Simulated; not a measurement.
CsSnF3: from a trial structure to a relaxed crystal

All numbers below come from DFT PBEsol, scalar-relativistic, plane waves, PAW. Cutoff 420 eV, Γ-centred k mesh, Gaussian smearing, no spin polarisation in the final step.

CsSnF3 was placed on the cubic perovskite structure type (Pm-3m, No. 221), with Cs in place of Sr, Sn in place of Ti, F in place of O, at a guessed volume.

```xyz
5
Lattice="4.9005 0.0000 0.0000 0.0000 4.9005 0.0000 0.0000 0.0000 4.9005" Properties=species:S:1:pos:R:3 pbc="T T T"
Cs    0.0000    0.0000    0.0000
Sn    2.4503    2.4503    2.4503
F     0.0000    2.4503    2.4503
F     2.4503    0.0000    2.4503
F     2.4503    2.4503    0.0000
```

Cell and atoms relax at zero pressure; the relaxation can't lower the symmetry of the start. After a coarse first stage the cell is made exact in the group found at 0.06 Å.

The zero of energy is the elements' standard structures at the same level (F₂ as a molecule); no fitted shifts are applied.

Describe the relaxed structure.

It keeps Pm-3m (No. 221). The result still has the cubic perovskite structure. Conventional cell: a = 4.715 Å. Cs has 12 F at 3.33 Å; around Sn lie 6 F at 2.36 Å; F is coordinated by 2 Sn at 2.36 Å.

```
Cs Sn F
1.0
     4.71465    0.00000    0.00000
     0.00000    4.71465    0.00000
     0.00000    0.00000    4.71465
Cs Sn F
1 1 3
Direct
  0.00000 0.00000 0.00000
  0.50000 0.50000 0.50000
  0.00000 0.50000 0.50000
  0.50000 0.00000 0.50000
  0.50000 0.50000 0.00000
```

What are its volume, energy, density and gap?

The volume per atom is 20.96 Å³ and the density is 4.89 g/cm³. The energy over the elements is -2.440 eV/atom and the gap on the 6×6×6 mesh is 1.36 eV.

The final run used a 6×6×6 mesh on its 5-atom cell and 0.02 eV smearing. A structure relaxed within its symmetry needn't be a true minimum. The steps took about 29 core-seconds in all.

Symmetry holds off the tilts and polar distortions that many cubic perovskites undergo.

Cost: 3 runs of about 0.48 core-minutes in all, on Arm Neoverse V1 (shared hosts).